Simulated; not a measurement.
The system is YCu.

```
Y Cu
1.0
     0.00000    2.87800    2.87800
     2.87800    0.00000    2.87800
     2.87800    2.87800    0.00000
Y Cu
1 1
Direct
  0.50000 0.50000 0.50000
  0.00000 0.00000 0.00000
```

The cell was built by a generator and needn't be a form met in nature.

Base run:

- Program: an electronic-structure code
- Functional: PBE
- Potentials or basis: built-in PAW
- Cutoff: 420 eV
- Density cutoff: 1680 eV
- k mesh: 8 × 8 × 8
- Occupations: fermi-dirac, width 0.05 eV
- Spin: no spin polarisation

Its results: band gap on the k mesh none (metal or under the smearing width); pressure 0.0 GPa.

Task: The run is repeated on the same cell with these changes: functional from PBE to revPBE. What comes out?

Result: Band gap on the k mesh none (metal or under the smearing width); pressure 1.5 GPa.

revPBE binds less tightly than PBE, so the same cell stands under more pressure.

Caveats: the potentials were made for another functional, which shifts forces and pressure (some runs); the PAW data sets come from PBE, with cores solved anew for the run's functional, which leaves a small shift of forces and pressure (some runs).

Not every run made on this cell is shown here.

Wall times with 2 atoms in the input: PBE band structure, 1.8 s; revPBE band structure, 2.5 s. They ran on 2 threads of Arm Neoverse V2. The times give a sense of scale, and aren't a controlled comparison. The hosts were shared, and the program was a development build.
